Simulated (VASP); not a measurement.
# Cr2CuO6 (C2) in VASP: single point with r2SCAN

Aim: the single point of Cr2CuO6 with r2SCAN.

Program: VASP 6.6.1. These are calculated values, not measurements. Logs are shortened: lines on timing, memory, paths and dates and some standing lists are left out, and cuts for length are marked.

## Step 1: Starting point

The structure is monoclinic, space group C2 (No. 5). The conventional cell has a = 9.055 Å, b = 3.455 Å, c = 6.441 Å, α = 90.00°, β = 111.55°, γ = 90.00°. O (site symmetry 1) is surrounded by 1 Cr at 1.65 Å. O (site symmetry 1) has 2 Cr at 1.79 to 1.83 Å as nearest neighbours. O (site symmetry 1) has 1 Cr at 1.67 Å as nearest neighbours. Cu (site symmetry 2) has 4 O at 1.95 to 2.02 Å as nearest neighbours. Cr (site symmetry 1) has 4 O at 1.65 to 1.83 Å as nearest neighbours.

The cell was built by a generator and needn't be a form met in nature.

## Step 2: Single point, r2SCAN

POSCAR reads:

```
Cr2CuO6
1.0
    0.0000000000      3.4546596200      0.0000000000
    4.5275041800     -1.7273293100      0.0000000000
    2.3658636500      0.0000000000     -5.9907480200
O Cu Cr
6 1 2
Direct
    0.9950000000      0.9400000000      0.7160000000
    0.0550000000      0.0600000000      0.2840000000
    0.7030000000      0.3840000000      0.4320000000
    0.3190000000      0.6160000000      0.5680000000
    0.7030000000      0.3040000000      0.8910000000
    0.3990000000      0.6960000000      0.1090000000
    0.0000000000      0.0000000000      0.0000000000
    0.8260000000      0.6180000000      0.6530000000
    0.2080000000      0.3820000000      0.3470000000
```

INCAR.step1 reads:

```
PREC     = Accurate       # precision mode
ENCUT    = 520            # plane-wave cutoff, eV
ISMEAR   = -1             # smearing method
SIGMA    = 0.0697         # smearing width, eV
LREAL    = F              # projectors in reciprocal space
LASPH    = T              # aspherical terms in the spheres
NELM     = 100            # most SCF steps
NBANDS   = 46             # bands
GGA      = PE             # functional
ALGO     = Normal         # electronic algorithm
EDIFF    = 1E-4           # SCF threshold, eV
LWAVE    = T              # write WAVECAR
LCHARG   = F              # write CHGCAR
```

INCAR.step2 reads:

```
PREC     = Accurate       # precision mode
ENCUT    = 520            # plane-wave cutoff, eV
EDIFF    = 1E-6           # SCF threshold, eV
ISMEAR   = -1             # smearing method
SIGMA    = 0.0697         # smearing width, eV
LREAL    = F              # projectors in reciprocal space
LASPH    = T              # aspherical terms in the spheres
NELM     = 100            # most SCF steps
ALGO     = Normal         # electronic algorithm
ISIF     = 2              # what is computed and relaxed
LWAVE    = F              # write WAVECAR
LCHARG   = F              # write CHGCAR
METAGGA  = R2SCAN         # meta-GGA
LMIXTAU  = T            
NBANDS   = 46             # bands
ISTART   = 1
```

KPOINTS reads:

```
regular mesh
0
Gamma
  6 6 4
```

Potentials or basis: VASP PAW PBE potentials, release 64 (O, Cu, Cr_pv).

Run with:

```
> cat potpaw_PBE.64/O/POTCAR potpaw_PBE.64/Cu/POTCAR potpaw_PBE.64/Cr_pv/POTCAR > POTCAR
> cp INCAR.step1 INCAR
> mpirun -np 1 vasp_std > vasp.out
> cp INCAR.step2 INCAR
> mpirun -np 1 vasp_std > vasp.out
```

OUTCAR:

```text
PREC = Accurate
   ENCUT = 520
   EDIFF = 1E-6
   ISMEAR = -1
   LREAL = F
   LASPH = T
   NELM = 100
   ISIF = 2
   METAGGA = R2SCAN
   ISTART = 1

 ion  position               nearest neighbor table
   1  0.995  0.940  0.716-   8 1.65   7 1.95   9 2.48
   2  0.055  0.060  0.284-   9 1.65   7 1.95   8 2.48
   3  0.703  0.384  0.432-   9 1.79   9 1.83   8 2.06
   4  0.319  0.616  0.568-   8 1.79   8 1.83   9 2.06
   5  0.703  0.304  0.891-   8 1.67   7 2.02   7 2.30
   6  0.399  0.696  0.109-   9 1.67   7 2.02   7 2.30
   7  0.000  0.000  0.000-   1 1.95   2 1.95   5 2.02   6 2.02   6 2.30   5 2.30
   8  0.826  0.618  0.653-   1 1.65   5 1.67   4 1.79   4 1.83   3 2.06   2 2.48   9 3.09   9 3.09

   9  0.208  0.382  0.347-   2 1.65   6 1.67   3 1.79   3 1.83   4 2.06   1 2.48   8 3.09   8 3.09

  LATTYP: Found a base centered monoclinic cell.
 ALAT       =     9.0550083600
 B/A-ratio  =     0.3815192082
 C/A-ratio  =     0.7113181273
 COS(beta)  =    -0.3673135755

  Lattice vectors:

 A1 = (  -4.5275041800,  -1.7273303100,   0.0000000000)
 A2 = (  -4.5275041800,   1.7273293100,   0.0000000000)
 A3 = (   2.3658636500,   0.0000000000,  -5.9907480200)

Analysis of symmetry for initial positions (statically):
=====================================================================
 Subroutine PRICEL returns:
 Original cell was already a primitive cell.

 Routine SETGRP: Setting up the symmetry group for a
 base centered monoclinic supercell.

 Subroutine GETGRP returns: Found  2 space group operations
 (whereof  2 operations were pure point group operations)
 out of a pool of  4 trial point group operations.

The static configuration has the point symmetry C_2 .

Analysis of symmetry for dynamics (positions and initial velocities):
=====================================================================
 Subroutine PRICEL returns:
 Original cell was already a primitive cell.

 Routine SETGRP: Setting up the symmetry group for a
 base centered monoclinic supercell.

 Subroutine GETGRP returns: Found  2 space group operations
 (whereof  2 operations were pure point group operations)
 out of a pool of  4 trial point group operations.

The dynamic configuration has the point symmetry C_2 .

 Subroutine INISYM returns: Found  2 space group operations
 (whereof  2 operations are pure point group operations),
 and found     1 'primitive' translations

----------------------------------------------------------------------------------------

                                     Primitive cell

  volume of cell :      93.7012

  direct lattice vectors                    reciprocal lattice vectors
     0.000000000  3.454659620  0.000000000     0.110436089  0.289464118  0.043613373
     4.527504180 -1.727329310  0.000000000     0.220872242  0.000000000  0.087226772
     2.365863650  0.000000000 -5.990748020     0.000000000  0.000000000 -0.166924063

  length of vectors
     3.454659620  4.845818883  6.440991589     0.312870152  0.237472224  0.166924063

  position of ions in fractional coordinates (direct lattice)
     0.995000000  0.940000000  0.716000000
     0.055000000  0.060000000  0.284000000
     0.703000000  0.384000000  0.432000000
     0.319000000  0.616000000  0.568000000
     0.703000000  0.304000000  0.891000000
     0.399000000  0.696000000  0.109000000
     0.000000000  0.000000000  0.000000000
     0.826000000  0.618000000  0.653000000
     0.208000000  0.382000000  0.347000000

  ion indices of the primitive-cell ions
   primitive index   ion index
                 1           1
                 2           2
                 3           3
                 4           4
                 5           5
                 6           6
                 7           7
                 8           8
                 9           9

----------------------------------------------------------------------------------------

 KPOINTS: regular mesh

Automatic generation of k-mesh.
 Grid dimensions read from file:
 generate k-points for:    6    6    4

 Generating k-lattice:

  Cartesian coordinates                     Fractional coordinates (reciprocal lattice)
     0.018406015  0.048244020  0.007268896     0.166666667  0.000000000  0.000000000
     0.036812040  0.000000000  0.014537795     0.000000000  0.166666667  0.000000000
     0.000000000  0.000000000 -0.041731016     0.000000000  0.000000000  0.250000000

  Length of vectors
     0.052145025  0.039578704  0.041731016

  Shift w.r.t. Gamma in fractional coordinates (k-lattice)
     0.000000000  0.000000000  0.000000000

 Subroutine IBZKPT returns following result:
 ===========================================

 Found     47 irreducible k-points:

 Following reciprocal coordinates:
            Coordinates               Weight
  0.000000  0.000000  0.000000      1.000000
  0.166667  0.000000  0.000000      4.000000
  0.333333  0.000000  0.000000      4.000000
  0.500000  0.000000  0.000000      2.000000
  0.000000  0.166667 -0.000000      2.000000
  0.166667  0.166667 -0.000000      4.000000
[... 16 lines left out ...]
  0.500000  0.166667  0.250000      4.000000
 -0.333333  0.166667  0.250000      4.000000
 [... further k-points ...]
   k-points           NKPTS =     47   k-points in BZ     NKDIM =     47   number of bands    NBANDS=     46
   number of dos      NEDOS =    301   number of ions     NIONS =      9
   total plane-waves  NPLWV =  48384
   dimension x,y,z NGX =    28 NGY =   36 NGZ =   48
   dimension x,y,z NGXF=    56 NGYF=   72 NGZF=   96
   ions per type =               6   1   2
   NGX,Y,Z   is equivalent  to a cutoff of  13.47, 12.35, 12.39 a.u.
   NGXF,Y,Z  is equivalent  to a cutoff of  26.95, 24.70, 24.78 a.u.
 SYSTEM =  unknown system
   PREC   = accura    normal or accurate (medium, high low for compatibility)
   ISTART =      1    job   : 0-new  1-cont  2-samecut
   ICHARG =      0    charge: 1-file 2-atom 10-const
   ISPIN  =      1    spin polarized calculation?
   LNONCOLLINEAR =      F non collinear calculations
   LSORBIT =      F    spin-orbit coupling
   LASPH  =      T    aspherical Exc in radial PAW
   ENCUT  =  520.0 eV  38.22 Ry    6.18 a.u.   6.42  9.01 11.98*2*pi/ulx,y,z
   NELM   =    100;   NELMIN=  2; NELMDL=  0     # of ELM steps
   EDIFF  = 0.1E-05   stopping-criterion for ELM
   LREAL  =      F    real-space projection
   EDIFFG = 0.1E-04   stopping-criterion for IOM
   NSW    =      0    number of steps for IOM
   IBRION =     -1    ionic relax: 0-MD 1-quasi-New 2-CG
   NFREE  =      0    steps in history (QN), initial steepest desc. (CG)
   ISIF   =      2    stress and relaxation
   ISYM   =      2    0-nonsym 1-usesym 2-fastsym
   POTIM  = 0.5000    time-step for ionic-motion
   TEBEG  =    0.0;   TEEND  =   0.0 temperature during run
   PSTRESS=    0.0 pullay stress
   NELECT =      71.0000    total number of electrons
   NUPDOWN=      -1.0000    fix difference up-down
   EMIN   =  10.00;   EMAX   =-10.00  energy-range for DOS
   EFERMI =   0.00;   METHOD = LEGACY
   ISMEAR =    -1;   SIGMA  =   0.07  broadening in eV -4-tet -1-fermi 0-gaus
   EFERMI_NEDOS =   21; number of points for ismear=-14 and -15
   IALGO  =     38    algorithm
   IMIX   =      4    mixing-type and parameters
     AMIX     =   0.40;   BMIX     =  1.00
     AMIX_MAG =   1.60;   BMIX_MAG =  1.00
  volume/ion in A,a.u.               =      10.41        70.26
  Fermi-wavevector in a.u.,A,eV,Ry     =   1.492494  2.820404 30.307494  2.227538
  Thomas-Fermi vector in A             =   2.605015
   LORBIT       =      0    0 simple, 1 ext, 2 COOP (PROOUT), +10 PAW based schemes
   METAGGA = R2SCAN    functional components
   LHFCALC =     F    Hartree Fock is set to
   AEXX    =    0.0000 exact exchange contribution
   IVDW    =     0    specifies the selected vdW correction
   LEPSILON=     F    determine dielectric tensor
   LRPA    =     F    only Hartree local field effects (RPA)
 non-spin polarized calculation
  energy-cutoff  :      520.00
  volume of cell :       93.70
 maximum number of plane-waves:      2556
 NGX is ok and might be reduce to    28
   NGX = 13   NGY = 17   NGZ = 23

 number of electron      71.0000008 magnetization

 Free energy of the ion-electron system (eV)
  ---------------------------------------------------
  ext. energy  EPLUGINS =         0.00000000
  ---------------------------------------------------
  free energy    TOTEN  =       -90.49755731 eV

  energy without entropy =      -90.39935780  energy(sigma->0) =      -90.44845756

 E-fermi :   4.5816     XC(G=0): -11.9354

 val. band max:        4.5768316699   @ k =   0.3333   0.3333   0.2500
 cond. band min:       4.5906299914   @ k =   0.5000   0.1667   0.5000
 fundamental gap:      0.0137983215
 Fermi energy:         4.5816260874

 k-point     1 :       0.0000    0.0000    0.0000
  band No.  band energies     occupation
      1     -42.4065      2.00000
      2     -42.3747      2.00000
      3     -42.1589      2.00000
      4     -42.1228      2.00000
      5     -42.0682      2.00000
      6     -42.0528      2.00000
[... 38 lines left out ...]
     45       6.9690      0.00000
     46       7.6420      0.00000

 k-point     2 :       0.1667    0.0000    0.0000
  band No.  band energies     occupation
      1     -42.4047      2.00000
      2     -42.3758      2.00000
      3     -42.1582      2.00000
      4     -42.1282      2.00000
      5     -42.0754      2.00000
      6     -42.0632      2.00000
[... 38 lines left out ...]
     45       7.2284      0.00000
     46       7.6967      0.00000

 k-point     3 :       0.3333    0.0000    0.0000
  band No.  band energies     occupation
      1     -42.4005      2.00000
      2     -42.3786      2.00000
      3     -42.1575      2.00000
      4     -42.1426      2.00000
      5     -42.0870      2.00000
      6     -42.0822      2.00000
[... 38 lines left out ...]
     45       7.4729      0.00000
     46       7.7925      0.00000

 k-point     4 :       0.5000    0.0000    0.0000
  band No.  band energies     occupation
      1     -42.3978      2.00000
      2     -42.3807      2.00000
      3     -42.1549      2.00000
      4     -42.1543      2.00000
      5     -42.0919      2.00000
      6     -42.0902      2.00000
[... 920 lines left out ...]
     45       7.5383      0.00000
     46       7.8465      0.00000

 k-point    23 :       0.5000    0.1667    0.2500
  band No.  band energies     occupation
      1     -42.3978      2.00000
      2     -42.3807      2.00000
      3     -42.1549      2.00000
      4     -42.1545      2.00000
      5     -42.0916      2.00000
      6     -42.0904      2.00000
[... 38 lines left out ...]
     45       7.7513      0.00000
     46       8.0085      0.00000

 k-point    24 :      -0.3333    0.1667    0.2500
  band No.  band energies     occupation
      1     -42.4017      2.00000
      2     -42.3770      2.00000
      3     -42.1575      2.00000
      4     -42.1427      2.00000
      5     -42.0867      2.00000
      6     -42.0826      2.00000
[... 38 lines left out ...]
     45       7.4970      0.00000
     46       7.6328      0.00000

 [... further k-points ...]

------------------------ aborting loop because EDIFF is reached ----------------------------------------

  FORCE on cell =-STRESS in cart. coord.  units (eV):
  Direction    XX          YY          ZZ          XY          YZ          ZX
  --------------------------------------------------------------------------------------
  -------------------------------------------------------------------------------------
  Total        0.4940101      2.0843739     -0.5129528      0.0000000     -0.0000001     -0.8431977
  in kB        8.4469748     35.6402747     -8.7708731      0.0000003     -0.0000020    -14.4176612
  external PRESSURE =      11.7721255 kB  Pullay stress =       0.0000000 kB

 VOLUME and BASIS-vectors are now :
 -----------------------------------------------------------------------------
  energy-cutoff  :      520.00
  volume of cell :       93.70
      direct lattice vectors                 reciprocal lattice vectors
     0.000000000  3.454659620  0.000000000     0.110436089  0.289464118  0.043613373
     4.527504180 -1.727329310  0.000000000     0.220872242  0.000000000  0.087226772
     2.365863650  0.000000000 -5.990748020     0.000000000  0.000000000 -0.166924063

 POSITION                                       TOTAL-FORCE (eV/Angst)
 -----------------------------------------------------------------------------------
      5.94981      1.81370     -4.28938         0.029767     -0.068051     -0.150587
      0.94356      0.08637     -1.70137        -0.029767     -0.068051      0.150587
      2.76061      1.76533     -2.58800         0.352861      0.666446     -0.459333
      4.13275      0.03800     -3.40274        -0.352861      0.666446      0.459333
      3.48435      1.90352     -5.33776         0.524598     -0.850270      0.629097
      3.40902      0.17619     -0.65299        -0.524598     -0.850271     -0.629097
      0.00000      0.00000      0.00000         0.000000      0.467049      0.000000
      4.34291      1.78606     -3.91196        -0.246425      0.018351     -0.861776
      2.55046      0.05873     -2.07879         0.246425      0.018351      0.861776
 -----------------------------------------------------------------------------------
    total drift:                                0.000918     -0.005258      0.000383

  FREE ENERGIE OF THE ION-ELECTRON SYSTEM (eV)
  ---------------------------------------------------
  free  energy   TOTEN  =       -90.4975573091 eV

  energy  without entropy=      -90.3993578029  energy(sigma->0) =      -90.44845756
```

It took 12 min on 1 thread of Intel Xeon 6975P-C (Granite Rapids), shared host; peak memory 0.33 GiB.

What came out:

| Item | Value |
| --- | --- |
| Free energy | -90.4976 eV |
| Pressure | 1.2 GPa |
| Largest force | 1.181 eV/Å |
| Band gap on the k mesh | none (metal or under the smearing width) |

Forces on the atoms (eV/Å):
```
O    0.030 -0.068 -0.151
O   -0.030 -0.068  0.151
O    0.353  0.666 -0.459
O   -0.353  0.666  0.459
O    0.525 -0.850  0.629
O   -0.525 -0.850 -0.629
Cu   0.000  0.467  0.000
Cr  -0.246  0.018 -0.862
Cr   0.246  0.018  0.862
```

Caveat: the PAW data sets were made with another functional, which shifts forces and pressure a little; an odd number of electrons without spin polarisation forces a metal; a magnetic or distorted state may lie lower; the run has no spin polarisation; semilocal functionals often make such compounds metallic where correlation or magnetic order opens a gap, which also shifts bond lengths. Spin polarisation is off, so any magnetic state and its effect on volume and gap are missing.
